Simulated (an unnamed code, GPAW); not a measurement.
# Geometry or basis: what sets the conductance of an In chain with an Fe atom on top of one atom

How well does an In chain with an Fe atom on top of one atom conduct once its atoms have relaxed, and how much do cheaper levels lose?

Method: unnamed-code plane waves; relaxation of the junction with the lead ends held; PAW set soft_1, in the first sound run; inputs show where later runs differ, in GPAW 26.7.0 and the unnamed code.

**1. Set-up**

The cell holds 14 atoms: 13 In and 1 Fe. Its edges and angles: a = 9.000 Å, b = 9.000 Å, c = 38.350 Å, α = 90.0°, β = 90.0°, γ = 90.0°. Regions: left lead, 6 atoms (6 In); channel, 2 atoms (1 In and 1 Fe); right lead, 6 atoms (6 In). Vacuum lies along a and b. The structure is stacked along c, and the current runs across the ab planes.

**2. Relaxation**

Transmission follows bond lengths closely, so the atoms between the held lead ends are relaxed first, from a slightly shaken start that lets symmetry break.

input.yaml reads:

```yaml
crystal:
  lattice:
    - [9.0, 0.0, 0.0]
    - [0.0, 9.0, 0.0]
    - [0.0, 0.0, 38.35]
  atoms:
    - { symbol: In, position: [0.5, 0.5, 0.0384615385] }
    - { symbol: In, position: [0.5, 0.5, 0.1153846154] }
    - { symbol: In, position: [0.5, 0.5, 0.1923076923] }
    - { symbol: In, position: [0.5, 0.5, 0.2692307692] }
    - { symbol: In, position: [0.5023183992, 0.4967350861, 0.3449229541] }
    - { symbol: In, position: [0.4902500981, 0.4988225595, 0.4240528863] }
    - { symbol: In, position: [0.5001102421, 0.5017061468, 0.5008004471] }
    - { symbol: Fe, position: [0.7748928468, 0.5088409557, 0.4993140222], spin: 3.0 }
    - { symbol: In, position: [0.5012451769, 0.5091319361, 0.5768337009] }
    - { symbol: In, position: [0.5003809817, 0.4982937349, 0.6541078434] }
    - { symbol: In, position: [0.5, 0.5, 0.7307692308] }
    - { symbol: In, position: [0.5, 0.5, 0.8076923077] }
    - { symbol: In, position: [0.5, 0.5, 0.8846153846] }
    - { symbol: In, position: [0.5, 0.5, 0.9615384615] }
magnetization:
  spin_polarized: true
kpoints:
  mp_grid: { grid: [1, 1, 2] }
hamiltonian:
  xc: pbe
  pseudopotentials: { kind: paw, paw: { folder: soft_1 } }
scf:
  occupations: { method: fermi_dirac, width: 0.1 }
relax:
  f_tol: 0.03
  max_steps: 80
  constraints: [{ sites: [0, 1, 2, 3, 10, 11, 12, 13] }]
```

Started as:

```
> dft run input.yaml --threads 4 --pin off --max-ram 8192MiB --backend cpu --events-out ev --progress --plain --runs-dir out
```

Numbers of over 12 decimals in the logs are rounded to 6 here.

The program printed:

```text
Engine: dft, aarch64-unknown-linux-gnu
Pseudopotentials: kind: paw
Pseudopotential: In, paw, valence charge 13, recommended cutoff 420 eV (normal), soft_1/In.paw
Pseudopotential: Fe, paw, valence charge 16, recommended cutoff 420 eV (normal), soft_1/Fe.paw
Functional definition: PBE
  parameter kappa = 0.804
  parameter beta = 0.066725
  exchange = pbe_x(kappa = kappa, mu = beta*pi^2/3)
  correlation = pbe_c(beta = beta)
Crystal: 14 atoms, lattice volume = 3106.350 Å³
Basis set: ecut = 420 eV, 60645 PW (Γ), exchange–correlation on 128×128×540 points (8 copies of the dense FFT grid, shifted against one another)
Bands: 113, of which v1, the nominal top of the filled ones, is band 93 counted from 1 (92 counted from 0)
Symmetry: 1 space group operations
Space group: P1 (ITA 1), of the structure as read, at distance tolerance 1.5e-4 Å
Magnetic group: BNS 1.1 (UNI 1), of the structure as read, at distance tolerance 1.5e-4 Å
k-points: 2
Non-local potential: In, projectors of the file, l = 0: 2, l = 1: 2, l = 2: 2, l = 3: 1
Non-local potential: Fe, projectors of the file, l = 0: 3, l = 1: 2, l = 2: 3, l = 3: 1
PAW form: soft (Blöchl's): semilocal exchange-correlation on the pseudo side does not see the compensation charge
PAW one-centre angular grid: In, 590 points (default); XC on 64 Gauss nodes
PAW one-centre angular grid: Fe, 590 points (default); XC on 64 Gauss nodes
Initial density: superposition of atomic densities (neutral atoms: chi_scale 0, normalization atom)
Starting moments: Σ|m| = 3 μB on 1 of 14 sites
Initial wavefunctions: pseudopotential atomic-orbital guess
Functional: x = pbe(κ = 0.804, μ = 0.219515), c = pbe(β = 0.066725)
SCF iter   1: F=—  HF=-77234.634829 eV  |F-HF|=—  |Δ(HF+E_count)|=         —  Δρ=7.28e-3 (↑7.28e-3 ↓5.83e-3)  dr2=1.33e1  dr2_m=6.46e-2  M=3.081 μB ∫|m|=3.378 μB  β_m=0.30  ethr=3.10e-3  ⟨swp⟩=9.8  Hψ=1831  notcnv=0
Mixer restart at iter 1: flushing history
preconditioner: auto → LDOS  [metal: Δε(μ)=0.036 eV  Ē_g=12.739 eV  σ=0.100 eV  W_gap=0.09  n_scr=280 (ndim 8)  ℏωp=8.9 eV  f_vac=0.680  D(μ)=35.50/eV (n_scr^D=148)]
spin=Collinear: LDOS preconditioning applied to the charge; magnetization (m = ρ↑ − ρ↓) channel mixes plain (no charge-response kernel on spin).
SCF iter   2: F=—  HF=-77234.448125 eV  |F-HF|=—  |Δ(HF+E_count)|=   1.87e-1  Δρ=4.79e-3 (↑4.79e-3 ↓3.12e-3)  dr2=5.73e0  dr2_m=8.41e-2  M=3.223 μB ∫|m|=3.560 μB  β_m=0.56  ethr=3.10e-3  ⟨swp⟩=2.8  Hψ=655  notcnv=0
SCF iter   3: F=—  HF=-77234.634726 eV  |F-HF|=—  |Δ(HF+E_count)|=   1.87e-1  Δρ=1.75e-3 (↑1.03e-3 ↓1.75e-3)  dr2=1.82e-1  dr2_m=3.13e-2  M=3.286 μB ∫|m|=4.030 μB  β_m=0.67  ethr=3.10e-3  ⟨swp⟩=3.0  Hψ=676  notcnv=0
SCF iter   4: F=—  HF=-77234.925521 eV  |F-HF|=—  |Δ(HF+E_count)|=         —  Δρ=3.43e-3 (↑6.93e-4 ↓3.43e-3)  dr2=2.27e-1  dr2_m=8.33e-2  M=3.370 μB ∫|m|=4.125 μB  β_m=1.00  ethr=9.85e-5  ⟨swp⟩=2.0  Hψ=966  notcnv=0  κ⁻¹=3.7e-3(r=2)
SCF iter   5: F=—  HF=-77234.831009 eV  |F-HF|=—  |Δ(HF+E_count)|=   9.45e-2  Δρ=1.32e-3 (↑8.83e-4 ↓1.32e-3)  dr2=3.34e-1  dr2_m=2.84e-3  M=3.464 μB ∫|m|=4.263 μB  β_m=0.67  ethr=2.70e-5  ⟨swp⟩=3.0  Hψ=879  notcnv=0
SCF iter   6: F=—  HF=-77234.833703 eV  |F-HF|=—  |Δ(HF+E_count)|=   2.69e-3  Δρ=3.80e-4 (↑3.45e-4 ↓3.80e-4)  dr2=1.86e-2  dr2_m=1.80e-3  M=3.436 μB ∫|m|=4.229 μB  β_m=0.82  ethr=2.70e-5  ⟨swp⟩=2.5  Hψ=886  notcnv=0
SCF iter   7: F=—  HF=-77234.836171 eV  |F-HF|=—  |Δ(HF+E_count)|=   2.47e-3  Δρ=3.18e-4 (↑1.15e-4 ↓3.18e-4)  dr2=5.52e-3  dr2_m=5.45e-4  M=3.465 μB ∫|m|=4.284 μB  β_m=0.91  ethr=1.01e-5  ⟨swp⟩=2.0  Hψ=869  notcnv=0
SCF iter   8: F=—  HF=-77234.836885 eV  |F-HF|=—  |Δ(HF+E_count)|=   7.14e-4  Δρ=1.27e-4 (↑1.27e-4 ↓1.05e-4)  dr2=1.98e-3  dr2_m=5.21e-5  M=3.519 μB ∫|m|=4.368 μB  β_m=0.76  ethr=2.99e-6  ⟨swp⟩=2.0  Hψ=846  notcnv=0
SCF iter   9: F=—  HF=-77234.836645 eV  |F-HF|=—  |Δ(HF+E_count)|=   2.40e-4  Δρ=4.66e-5 (↑4.66e-5 ↓4.39e-5)  dr2=2.04e-4  dr2_m=4.15e-5  M=3.545 μB ∫|m|=4.418 μB  β_m=0.88  ethr=1.07e-6  ⟨swp⟩=2.0  Hψ=708  notcnv=0
SCF iter  10: F=—  HF=-77234.837194 eV  |F-HF|=—  |Δ(HF+E_count)|=   5.48e-4  Δρ=4.21e-5 (↑3.91e-5 ↓4.21e-5)  dr2=4.31e-5  dr2_m=4.10e-5  M=3.598 μB ∫|m|=4.525 μB  β_m=0.94  ethr=1.10e-7  ⟨swp⟩=2.0  Hψ=863  notcnv=0
SCF iter  11: F=—  HF=-77234.837826 eV  |F-HF|=—  |Δ(HF+E_count)|=   6.33e-4  Δρ=4.14e-5 (↑4.14e-5 ↓4.13e-5)  dr2=6.33e-5  dr2_m=4.32e-5  M=3.659 μB ∫|m|=4.655 μB  β_m=0.97  ethr=2.33e-8  ⟨swp⟩=3.0  Hψ=893  notcnv=0
SCF iter  12: F=—  HF=-77234.838708 eV  |F-HF|=—  |Δ(HF+E_count)|=   8.82e-4  Δρ=4.38e-5 (↑4.38e-5 ↓4.20e-5)  dr2=4.82e-5  dr2_m=4.94e-5  M=3.741 μB ∫|m|=4.830 μB  β_m=0.98  ethr=2.33e-8  ⟨swp⟩=3.0  Hψ=906  notcnv=0
SCF iter  13: F=—  HF=-77234.838958 eV  |F-HF|=—  |Δ(HF+E_count)|=   2.50e-4  Δρ=4.41e-5 (↑4.41e-5 ↓4.31e-5)  dr2=5.61e-5  dr2_m=5.14e-5  M=3.762 μB ∫|m|=4.876 μB  β_m=0.24  ethr=2.33e-8  ⟨swp⟩=2.5  Hψ=858  notcnv=0
SCF iter  14: F=-77234.839926 eV  HF=-77234.839708 eV  |F-HF|=2.18e-4  |Δ(HF+E_count)|=   7.50e-4  Δρ=4.62e-5 (↑4.62e-5 ↓4.27e-5)  dr2=6.58e-5  dr2_m=5.44e-5  M=3.827 μB ∫|m|=5.016 μB  β_m=0.40  ethr=2.33e-8  ⟨swp⟩=3.0  Hψ=878  notcnv=0
SCF iter  15: F=-77234.841420 eV  HF=-77234.841248 eV  |F-HF|=1.73e-4  |Δ(HF+E_count)|=   1.54e-3  Δρ=4.87e-5 (↑4.87e-5 ↓4.38e-5)  dr2=1.33e-4  dr2_m=5.71e-5  M=3.953 μB ∫|m|=5.294 μB  β_m=1.00  ethr=2.33e-8  ⟨swp⟩=3.0  Hψ=1031  notcnv=0
SCF iter  16: F=-77234.839696 eV  HF=-77234.839485 eV  |F-HF|=2.11e-4  |Δ(HF+E_count)|=   1.76e-3  Δρ=4.63e-5 (↑4.63e-5 ↓4.20e-5)  dr2=6.91e-5  dr2_m=5.35e-5  M=3.811 μB ∫|m|=4.974 μB  β_m=1.00  ethr=2.33e-8  ⟨swp⟩=3.2  Hψ=1000  notcnv=0  recentre
SCF iter  17: F=-77234.841063 eV  HF=-77234.840850 eV  |F-HF|=2.13e-4  |Δ(HF+E_count)|=   1.36e-3  Δρ=4.76e-5 (↑4.76e-5 ↓4.42e-5)  dr2=8.57e-5  dr2_m=5.70e-5  M=3.917 μB ∫|m|=5.223 μB  β_m=1.00  ethr=2.33e-8  ⟨swp⟩=3.0  Hψ=976  notcnv=0  recentre
SCF iter  18: F=-77234.843458 eV  HF=-77234.843437 eV  |F-HF|=2.11e-5  |Δ(HF+E_count)|=         —  Δρ=4.64e-5 (↑4.64e-5 ↓4.56e-5)  dr2=2.54e-4  dr2_m=5.02e-5  M=4.110 μB ∫|m|=5.712 μB  β_m=1.00  ethr=2.33e-8  ⟨swp⟩=4.0  Hψ=1038  notcnv=0
SCF iter  19: F=—  HF=-77234.842326 eV  |F-HF|=—  |Δ(HF+E_count)|=   1.11e-3  Δρ=4.86e-5 (↑4.50e-5 ↓4.86e-5)  dr2=5.60e-5  dr2_m=5.65e-5  M=4.000 μB ∫|m|=5.496 μB  β_m=0.54  ethr=2.33e-8  ⟨swp⟩=3.2  Hψ=976  notcnv=0
SCF iter  20: F=—  HF=-77234.841307 eV  |F-HF|=—  |Δ(HF+E_count)|=   1.02e-3  Δρ=4.69e-5 (↑4.51e-5 ↓4.69e-5)  dr2=2.03e-5  dr2_m=5.79e-5  M=3.920 μB ∫|m|=5.312 μB  β_m=1.00  ethr=1.22e-8  ⟨swp⟩=2.5  Hψ=1784  notcnv=0
[...]
relax step  11: F+E_penalty+E_count = -77236.08980976 eV  Δ(F+E_penalty+E_count) = -1.360e-2 eV  max|allowed force component| = 8.571e-2 eV/Å  Δτ_max = 0.1996 Å  (9 SCF iters, dr2 threshold 2.14e-6 eV, accepted)
relax step  12: F+E_penalty+E_count = -77236.10003091 eV  Δ(F+E_penalty+E_count) = -1.022e-2 eV  max|allowed force component| = 5.914e-2 eV/Å  Δτ_max = 0.1960 Å  (10 SCF iters, dr2 threshold 2.41e-6 eV, accepted)
relax step  13: F+E_penalty+E_count = -77236.10539924 eV  Δ(F+E_penalty+E_count) = -5.368e-3 eV  max|allowed force component| = 6.628e-2 eV/Å  Δτ_max = 0.1949 Å  (10 SCF iters, dr2 threshold 1.67e-6 eV, accepted)
relax step  14: F+E_penalty+E_count = -77236.10688787 eV  Δ(F+E_penalty+E_count) = -1.489e-3 eV  max|allowed force component| = 3.807e-2 eV/Å  Δτ_max = 0.0777 Å  (9 SCF iters, dr2 threshold 2.09e-6 eV, accepted)
SCF iter   1: F=—  HF=-77236.088783 eV  |F-HF|=—  |Δ(HF+E_count)|=         —  Δρ=1.17e-3 (↑4.64e-4 ↓1.17e-3)  dr2=2.40e-2  dr2_m=1.32e-2  M=3.320 μB ∫|m|=6.832 μB  β_m=0.65  ethr=1.22e-4  ⟨swp⟩=4.0  Hψ=1156  notcnv=0
preconditioner: auto → LDOS  [metal: Δε(μ)=0.064 eV  Ē_g=12.774 eV  σ=0.100 eV  W_gap=0.16  n_scr=264 (ndim 8)  ℏωp=8.9 eV  f_vac=0.704  D(μ)=22.92/eV (n_scr^D=86)]
spin=Collinear: LDOS preconditioning applied to the charge; magnetization (m = ρ↑ − ρ↓) channel mixes plain (no charge-response kernel on spin).
SCF iter   2: F=—  HF=-77236.103931 eV  |F-HF|=—  |Δ(HF+E_count)|=   1.51e-2  Δρ=4.18e-4 (↑1.74e-4 ↓4.18e-4)  dr2=2.00e-3  dr2_m=1.84e-3  M=3.322 μB ∫|m|=6.833 μB  β_m=0.54  ethr=1.30e-5  ⟨swp⟩=2.0  Hψ=912  notcnv=0
SCF iter   3: F=—  HF=-77236.106496 eV  |F-HF|=—  |Δ(HF+E_count)|=   2.57e-3  Δρ=2.02e-4 (↑8.61e-5 ↓2.02e-4)  dr2=3.92e-4  dr2_m=4.72e-4  M=3.323 μB ∫|m|=6.828 μB  β_m=0.70  ethr=1.08e-6  ⟨swp⟩=2.0  Hψ=856  notcnv=0
SCF iter   4: F=—  HF=-77236.107434 eV  |F-HF|=—  |Δ(HF+E_count)|=   9.39e-4  Δρ=2.07e-5 (↑2.07e-5 ↓2.00e-5)  dr2=4.11e-5  dr2_m=3.30e-6  M=3.323 μB ∫|m|=6.825 μB  β_m=0.67  ethr=2.12e-7  ⟨swp⟩=2.5  Hψ=870  notcnv=0
SCF iter   5: F=—  HF=-77236.107446 eV  |F-HF|=—  |Δ(HF+E_count)|=   1.21e-5  Δρ=1.04e-5 (↑9.33e-6 ↓1.04e-5)  dr2=8.23e-6  dr2_m=1.13e-6  M=3.323 μB ∫|m|=6.823 μB  β_m=0.77  ethr=2.22e-8  ⟨swp⟩=2.0  Hψ=867  notcnv=0
SCF iter   6: F=—  HF=-77236.107455 eV  |F-HF|=—  |Δ(HF+E_count)|=   8.56e-6  Δρ=6.66e-6 (↑5.98e-6 ↓6.66e-6)  dr2=3.59e-6  dr2_m=3.06e-7  M=3.322 μB ∫|m|=6.821 μB  β_m=0.74  ethr=4.45e-9  ⟨swp⟩=2.5  Hψ=874  notcnv=0
SCF iter   7: F=—  HF=-77236.107456 eV  |F-HF|=—  |Δ(HF+E_count)|=   8.75e-7  Δρ=2.50e-6 (↑1.44e-6 ↓2.50e-6)  dr2=2.83e-7  dr2_m=7.68e-8  M=3.322 μB ∫|m|=6.820 μB  β_m=0.84  ethr=1.94e-9  ⟨swp⟩=2.2  Hψ=860  notcnv=0
SCF iter   8: F=—  HF=-77236.107456 eV  |F-HF|=—  |Δ(HF+E_count)|=   4.42e-7  Δρ=1.63e-6 (↑1.63e-6 ↓1.28e-6)  dr2=1.77e-7  dr2_m=3.99e-8  M=3.321 μB ∫|m|=6.818 μB  β_m=0.92  ethr=1.53e-10  ⟨swp⟩=3.0  Hψ=878  notcnv=0
SCF iter   9: F=—  HF=-77236.107456 eV  |F-HF|=—  |Δ(HF+E_count)|=   1.38e-7  Δρ=1.32e-6 (↑1.00e-6 ↓1.32e-6)  dr2=2.64e-7  dr2_m=8.14e-9  M=3.321 μB ∫|m|=6.818 μB  β_m=0.96  ethr=9.59e-11  ⟨swp⟩=2.0  Hψ=838  notcnv=0
SCF iter  10: F=-77236.107456 eV  HF=-77236.107457 eV  |F-HF|=3.48e-9  |Δ(HF+E_count)|=   1.13e-7  Δρ=5.27e-7 (↑5.27e-7 ↓4.37e-7)  dr2=2.32e-8  dr2_m=4.50e-9  M=3.321 μB ∫|m|=6.816 μB  ethr=5.41e-11  ⟨swp⟩=2.5  Hψ=1564  notcnv=0
SCF 15 converged in 10 iterations: F = -77236.107456 eV  dr2 = 2.32e-8
relax step  15: F+E_penalty+E_count = -77236.10745650 eV  Δ(F+E_penalty+E_count) = -5.686e-4 eV  max|allowed force component| = 1.025e-2 eV/Å  Δτ_max = 0.0620 Å  (10 SCF iters, accepted)
NSCF: frozen V_eff on 2 k-points
the band table was solved once a step of the walk had ended and its energy, with any forces and stress, was formed, with the checks that follow a solve (2039 applications of the Hamiltonian). They found nothing against the state; the energy, forces and stress were not computed again (output.eigenvalues in the input reference)
SCF converged after 10 iterations
Magnetization: 3.3214 μB (94.1607 up, 90.8393 down)
Absolute magnetization: 6.8588 μB (∫|ρ↑−ρ↓|, with the PAW one-centre terms)
Spin contamination: 1.5120 ħ² per cell (⟨S²⟩ above its minimum at these occupations)
Per-site moments (μB) at R_I (Å): [(-0.059762, 1.216875), (0.018024, 1.216875), (0.095216, 1.216875), (0.090748, 1.216875), (0.043939, 1.314039), (-0.052953, 1.088294), (-0.089111, 1.053272), (2.668774, 1.053272), (-0.052834, 1.088239), (0.045372, 1.312448), (0.090397, 1.216875), (0.092303, 1.216875), (0.014992, 1.216875), (-0.060921, 1.216875)]
Free energy (F): -77236.107456 eV
Harris-Foulkes:  -77236.107457 eV  (|F-HF|=3.48e-9)
Internal energy: -77235.346417 eV  (E = F + TS)
E sigma→0 (E₀):  -77235.726937 eV
Entropy (-TS):   -0.761040 eV (-54.360 meV/atom)
Fermi energy:    -1.774060 eV
--- Per-component energies (eV) ---
  E_band       = -2895.052083
  E_kinetic    = 3115.783559
  E_local      = -43108.703337  (includes V_loc(G=0)·N_el)
  E_nonlocal   = 4540.246743
  E_hartree    = 18848.132560
  E_xc         = -1959.339706
  E_vxc        = -1283.921018  (∫ρ·V_xc dr)
  E_paw        = -56054.158909  (= ΣΔE_a)
  E_vpaw       = -3854.719424  (= ΣTr[D̂ρ^β])
  E_aug_tail   = 0.000888  (compensation charges beyond the density's cutoff)
  E_ewald      = -2617.308215
  E_smearing   = -0.761040  (= −TS)
  E_closure    = 0.000000  (closes the sum)
  Σ components = -77236.107456   (vs F -77236.107456, Δ=0.00e0)
--- Forces (eV/Å), atoms counted from 1 ---
  atom   1  In     0.00887985     0.01031997    -0.02465452
  atom   2  In    -0.01475932    -0.01661654     0.05442417
  atom   3  In    -0.01760559    -0.02201746    -0.07351444
  atom   4  In     0.02383466     0.02714613     0.33918338
  atom   5  In    -0.00055034     0.00053492    -0.01025030
  atom   6  In    -0.00035927    -0.00062342     0.00479068
  atom   7  In    -0.00773471    -0.00434322    -0.00080942
  atom   8  Fe     0.00692346     0.00648004    -0.00059319
  atom   9  In     0.00034488    -0.00146171    -0.00266409
  atom  10  In    -0.00064726    -0.00020451     0.00194949
  atom  11  In     0.02600324     0.02934581    -0.32777844
  atom  12  In    -0.01924884    -0.02288691     0.06567305
  atom  13  In    -0.01502829    -0.01683298    -0.04982775
  atom  14  In     0.00994267     0.01121132     0.02406347
  max |Σ_I F_I| component: 5.14e-5 eV/Å
--- Band table (eV) ---
  k-point 0 ↑: bands = [... 89 lower, -2.2714, -1.9894, -1.9497, -1.9446, -1.9349, -1.7432, -1.6638, -1.5876, ... 16 higher]
  k-point 1 ↑: bands = [... 89 lower, -2.0298, -1.9802, -1.9521, -1.9258, -1.8069, -1.7006, -1.6682, -1.6527, ... 16 higher]
  k-point 0 ↓: bands = [... 89 lower, -1.9218, -1.9117, -1.6718, -1.6550, -1.5329, -1.4831, -1.3311, -1.2871, ... 16 higher]
  k-point 1 ↓: bands = [... 89 lower, -1.9160, -1.7016, -1.6722, -1.6161, -1.5540, -1.5181, -1.3910, -1.3680, ... 16 higher]
--- Relaxed structure (15 steps of the walk, 15 accepted, 0 SCFs on fresh bases) ---
  F+E_penalty+E_count = -77236.10745650 eV   max|allowed force component| = 1.025e-2 eV/Å
  atoms:
    - { symbol: In, position: [0.5, 0.5, 0.0384615385] }
    - { symbol: In, position: [0.5, 0.5, 0.115385] }
    - { symbol: In, position: [0.5, 0.5, 0.1923076923] }
    - { symbol: In, position: [0.5, 0.5, 0.2692307692] }
    - { symbol: In, position: [0.449952, 0.439079, 0.352709] }
    - { symbol: In, position: [0.506447, 0.503331, 0.433311] }
    - { symbol: In, position: [0.356816, 0.342181, 0.500428] }
    - { symbol: Fe, position: [0.551309, 0.548733, 0.500455] }
    - { symbol: In, position: [0.505752, 0.503574, 0.567579] }
    - { symbol: In, position: [0.448015, 0.438932, 0.648012] }
    - { symbol: In, position: [0.5, 0.5, 0.730769] }
    - { symbol: In, position: [0.5, 0.5, 0.8076923077] }
    - { symbol: In, position: [0.5, 0.5, 0.884615] }
    - { symbol: In, position: [0.5, 0.5, 0.961538] }
```

Elapsed: 15 min, on 4 threads of Arm Neoverse V2, shared host; peak memory 6.8 GiB; 60 min of CPU time.

Relaxation path:

```csv
step,energy less that of the first step (eV),largest force component (eV/Å)
1,0.0000,0.8460
2,-0.1371,0.3682
3,-0.3027,0.3200
4,-0.5078,0.3477
5,-0.7691,0.4704
6,-1.0096,0.3534
7,-1.1514,0.1484
8,-1.1920,0.0621
9,-1.2112,0.1410
10,-1.2296,0.0808
11,-1.2432,0.0857
12,-1.2534,0.0591
13,-1.2588,0.0663
14,-1.2603,0.0381
15,-1.2609,0.0103
```

The atoms that moved most (Å):

```csv
atom,dx,dy,dz,length
Fe8,-2.012,0.359,0.044,2.045
In7,-1.290,-1.436,-0.014,1.930
In5,-0.471,-0.519,0.299,0.762
In10,-0.471,-0.534,-0.234,0.750
In6,0.146,0.041,0.355,0.386
In9,0.041,-0.050,-0.355,0.361
```

Final coordinates:

```cif
data_structure
_symmetry_space_group_name_H-M 'P 1'
_symmetry_Int_Tables_number 1
_cell_length_a 9.0000
_cell_length_b 9.0000
_cell_length_c 38.3500
_cell_angle_alpha 90.000
_cell_angle_beta 90.000
_cell_angle_gamma 90.000
_cell_volume 3106.35
loop_
_atom_site_label
_atom_site_type_symbol
_atom_site_fract_x
_atom_site_fract_y
_atom_site_fract_z
_atom_site_occupancy
In1 In 0.50000 0.50000 0.03846 1
In2 In 0.50000 0.50000 0.11538 1
In3 In 0.50000 0.50000 0.19231 1
In4 In 0.50000 0.50000 0.26923 1
In5 In 0.44995 0.43908 0.35271 1
In6 In 0.50645 0.50333 0.43331 1
In7 In 0.35682 0.34218 0.50043 1
Fe8 Fe 0.55131 0.54873 0.50046 1
In9 In 0.50575 0.50357 0.56758 1
In10 In 0.44801 0.43893 0.64801 1
In11 In 0.50000 0.50000 0.73077 1
In12 In 0.50000 0.50000 0.80769 1
In13 In 0.50000 0.50000 0.88462 1
In14 In 0.50000 0.50000 0.96154 1
```

This step gave:

| Quantity | Value |
| --- | --- |
| free energy | -77236.1075 eV |
| smearing term TS | 0.7610 eV |
| magnetization | 3.321 μB |
| absolute magnetization | 6.859 μB |
| symmetry operations | 1 |

Site moment by atom:

```csv
atom,site moment (μB)
In1,-0.06
In2,0.02
In3,0.10
In4,0.09
In5,0.04
In6,-0.05
In7,-0.09
Fe8,2.67
In9,-0.05
In10,0.05
In11,0.09
In12,0.09
In13,0.01
In14,-0.06
```

The relaxation lowered the energy of the cell by 1.26 eV.

(Continued in part 2 of 4.)

[Logs are printed without paths, hosts, clocks, repeated set-up lines and the standing remarks that a program may print on its own settings, such as how far it seeks lower states.]

[Hosts, paths, dates, database ids (printed as entryN), source tags and the programs' standing remarks are cut or masked in the printed files.]
